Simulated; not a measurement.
A plane-wave DFT run (scalar-relativistic PAW potentials unless the input names others): input and command.

```yaml
crystal:
  lattice:
    - [5.3632834844, 0.0, 0.0]
    - [0.0, 5.3632834844, 0.0]
    - [0.0, 0.0, 30.0]
  atoms:
    - { symbol: Sn, position: [0.0, 0.0, 0.5] }
    - { symbol: Sn, position: [0.5, 0.5, 0.5] }
    - { symbol: Se, position: [0.0, 0.5, 0.5363849355] }
    - { symbol: Se, position: [0.5, 0.0, 0.4636150645] }
  periodic: [true, true, false]
basis:
  ecutwfc: 420
kpoints:
  mp_grid: { grid: [8, 8, 1] }
hamiltonian:
  xc: pbe
  dispersion: d3bj
  hubbard: { sites: [{ species: Sn, l: p, u_eff: -5.0 }] }
scf:
  occupations: { method: gaussian, width: 0.1 }
  max_iter: 100
output:
  forces: true
  eigenvalues: true
  stress: true
```

```bash
dft run input.yaml --threads 2 --pin off --max-ram 5120MiB --backend cpu --events-out ev --progress --plain --runs-dir out
```

Abridged log:
```
Sn: projections on atomic orbitals take those of the free atom [Kr] 4d10 5s2 5p2, of charge +0.00 (hamiltonian.pseudopotentials.projection_atoms); the dataset's partial waves leave at most 5.0e-6 of an orbital's norm unspanned inside its sphere
Se: projections on atomic orbitals take those of the free atom [Ar] 3d10 4s2 4p4, of charge +0.00 (hamiltonian.pseudopotentials.projection_atoms); the dataset's partial waves leave at most 2.3e-6 of an orbital's norm unspanned inside its sphere
Pseudopotentials: kind: paw
Pseudopotential: Sn, paw, valence charge 14, recommended cutoff 420 eV (normal)
Pseudopotential: Se, paw, valence charge 16, recommended cutoff 420 eV (normal)
Functional definition: PBE
Crystal: 4 atoms, lattice volume = 862.944 Å³
Basis set: ecut = 420 eV, 16789 PW (Γ), exchange–correlation on 72×72×432 points (8 copies of the dense FFT grid, shifted against one another)
Bands: 36, of which v1, the nominal top of the filled ones, is band 30 counted from 1 (29 counted from 0)
Symmetry: 16 space group operations
Space group: P4/nmm (ITA 129), of the structure as read, at distance tolerance 9.5e-5 Å
k-points: 15 of 64
Initial density: superposition of atomic densities (neutral atoms: chi_scale 0, normalization atom)
Initial wavefunctions: pseudopotential atomic-orbital guess
Functional: x = pbe(κ = 0.804, μ = 0.21951497), c = pbe(β = 0.06672455)
SCF iter   1: F=—  HF=-22994.340004 eV  |F-HF|=—  |Δ(HF+E_count)|=         —  Δρ=6.76e-3  dr2=9.30e-1  ethr=1.54e-3  ⟨swp⟩=1.7  Hψ=3195  notcnv=0
SCF iter   2: F=—  HF=-22994.227251 eV  |F-HF|=—  |Δ(HF+E_count)|=   1.13e-1  Δρ=2.72e-3  dr2=5.30e-2  ethr=1.54e-3  ⟨swp⟩=2.9  Hψ=784  notcnv=0
SCF iter   3: F=—  HF=-22994.166227 eV  |F-HF|=—  |Δ(HF+E_count)|=   6.10e-2  Δρ=2.30e-3  dr2=1.16e-1  ethr=8.83e-5  ⟨swp⟩=3.0  Hψ=1192  notcnv=0  defer=4
SCF iter   4: F=—  HF=-22994.139205 eV  |F-HF|=—  |Δ(HF+E_count)|=   2.70e-2  Δρ=9.44e-4  dr2=1.30e-2  ethr=8.83e-5  ⟨swp⟩=2.0  Hψ=1049  notcnv=0  defer=4
SCF iter   5: F=—  HF=-22994.136328 eV  |F-HF|=—  |Δ(HF+E_count)|=   2.88e-3  Δρ=5.32e-4  dr2=3.58e-3  ethr=2.17e-5  ⟨swp⟩=2.1  Hψ=988  notcnv=0  defer=4
SCF iter   6: F=—  HF=-22994.135295 eV  |F-HF|=—  |Δ(HF+E_count)|=   1.03e-3  Δρ=1.70e-4  dr2=3.18e-4  ethr=5.96e-6  ⟨swp⟩=2.9  Hψ=1061  notcnv=0  defer=5
SCF iter   7: F=—  HF=-22994.135276 eV  |F-HF|=—  |Δ(HF+E_count)|=   1.87e-5  Δρ=6.24e-5  dr2=2.94e-5  ethr=5.30e-7  ⟨swp⟩=2.9  Hψ=1249  notcnv=0  defer=5
SCF iter   8: F=—  HF=-22994.135330 eV  |F-HF|=—  |Δ(HF+E_count)|=   5.37e-5  Δρ=3.10e-5  dr2=7.19e-6  ethr=4.90e-8  ⟨swp⟩=2.5  Hψ=994  notcnv=0  defer=7
SCF iter   9: F=—  HF=-22994.135334 eV  |F-HF|=—  |Δ(HF+E_count)|=   3.78e-6  Δρ=9.52e-6  dr2=7.15e-7  ethr=1.20e-8  ⟨swp⟩=3.6  Hψ=951  notcnv=0  defer=8
SCF iter  10: F=-22994.135335 eV  HF=-22994.135335 eV  |F-HF|=3.36e-7  |Δ(HF+E_count)|=   8.66e-7  Δρ=4.16e-6  dr2=8.57e-8  ethr=1.67e-10  ⟨swp⟩=13.0  Hψ=3132  notcnv=0
SCF 1 converged in 10 iterations: F = -22994.135335 eV  dr2 = 8.57e-8
SCF converged after 10 iterations
Free energy (F): -22994.135335 eV
Harris-Foulkes:  -22994.135335 eV  (|F-HF|=3.36e-7)
Internal energy: -22994.116694 eV  (E = F + TS)
E sigma→0 (E₀):  -22994.126014 eV
Entropy (-TS):   -0.018641 eV (-4.660 meV/atom)
Fermi energy:    -4.671190 eV
  E_disp       = -0.626886  (pairwise vdW)
--- Forces (eV/Å), atoms counted from 1 ---
  atom   1  Sn     0.00000000     0.00000000     0.00000000
  atom   2  Sn     0.00000000     0.00000000     0.00000000
  atom   3  Se     0.00000000     0.00000000    -0.20907263
  atom   4  Se     0.00000000     0.00000000     0.20907263
--- 2D stress c σ (N/m, compression-positive) ---
       -1.127102       0.000000       0.000000
        0.000000      -1.127102       0.000000
        0.000000       0.000000       0.000000
  P = ½ c Tr σ = -1.1271 N/m
  the weakly bound empty levels are not read free of the cell's end (hubbard_term)
Occupation matrices written to <dir>
```

Q: What should be changed?

A: The fault is an enormous or negative U (hamiltonian.hubbard: not typed → {"sites": [{"species": "Sn", "l": "p", "u_eff": -5.0}]}, the first being the value of the sound run). Setting it back cures it. The run converged all the same, with an energy at zero smearing 1.6 eV/atom below the reference's (the Hamiltonian itself differs), largest force 0.209 eV/Å, no gap on the mesh, so convergence alone doesn't show that an input is right. A reference run on usual settings, whose relaxation ended at this geometry, converged, and the end of its own relaxation has largest force 0.007 eV/Å, no gap on the mesh.

Time: 8.5 s on 2 threads of AMD EPYC 9R45 96-Core Processor (Zen 5), on a shared host, peak memory 1.3 GiB.